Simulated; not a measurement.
Computed with DFT PBE, scalar-relativistic, plane waves, PAW. Cutoff 420 eV, Γ-centred meshes of about 0.25 Å⁻¹ or finer for metals and 0.3 Å⁻¹ for insulators (2π included), Gaussian smearing. No spin polarisation.

Relaxed structures of TaF4, with energies over the first row. Coordination counts F atoms around Ta (those within 1.25 times the shortest such distance or 1.15 times the sum of covalent radii; a plus sign parts nearer from farther groups).

| # | form | sites | V (Å³/atom) | coordination | ΔE (meV/atom) |
| --- | --- | --- | --- | --- | --- |
| 1 | Pbam | Ta 2a; F 4g, 4h | 17.3 | Ta 2+4 | 0 |
| 2 | I4/mmm | Ta 2a; F 4e, 4c | 15.4 | Ta 2+4 | 8 |
| 3 | P4/mcc | Ta 2a; F 8m | 19.1 | Ta 8 | 61 |

A further structure, relaxed alike:

```cif
data_structure
_symmetry_space_group_name_H-M 'Im-3m'
_symmetry_Int_Tables_number 229
_cell_length_a 4.8387
_cell_length_b 4.8387
_cell_length_c 4.8387
_cell_angle_alpha 90.000
_cell_angle_beta 90.000
_cell_angle_gamma 90.000
_cell_volume 113.29
loop_
_atom_site_label
_atom_site_type_symbol
_atom_site_symmetry_multiplicity
_atom_site_Wyckoff_symbol
_atom_site_fract_x
_atom_site_fract_y
_atom_site_fract_z
_atom_site_occupancy
Ta1 Ta 2 a 0.00000 0.00000 0.00000 1
F1 F 8 c 0.25000 0.25000 0.75000 1
```

Problem. Where does it fall in the ranking, and at what energy?

Solution. It is the highest, 145 meV/atom above row 1, with space group Im-3m (No. 229) and 11.3 Å³/atom. Counting F atoms around Ta, this cell has Ta 8 and row 1 has Ta 2+4. Around Ta lie 8 F at 2.10 Å; F has 2 Ta at 2.10 Å and 6 F at 2.42 Å.

For metals, differences of a few meV/atom aren't resolved. No dispersion correction is applied, so the spacing and binding between layers, chains or molecules are poorly described (Pbam, I4/mmm, P4/mcc), and this can change margins and order among such cells. These runs have no spin–orbit coupling, which can matter for Ta. In I4/mmm, Im-3m an odd number of electrons in the primitive cell allows no gap without spin; a larger cell or a magnetic state could open one. A magnetic state wasn't ruled out in cells without spin, among them I4/mmm, P4/mcc. Trial moments fell under 0.15 μB along the way in Pbam, P4/mcc and Im-3m; another start might hold them. With atoms moved at random, row 1 came back. Row 2, row 3 and the further cell had no clear such test and can be saddle points.

Wall time of the runs, where recorded: PBE single point (8 runs, 5 to 10 atoms), 4.5 to 38 s each on one thread; PBE cell relaxation (4 runs, 5 to 10 atoms), 6.3 to 68 s each on one thread; PBE phonon run, 4 min on 3 threads. They ran on Arm Neoverse V2. Launch command of the longest: `dft run input.yaml --threads 3 --pin off --max-ram 7680MiB --backend cpu --events-out ev --progress --plain --runs-dir out`. The times give a sense of scale, and aren't a controlled comparison. The hosts were shared, so the times are rough. The program was a development build.
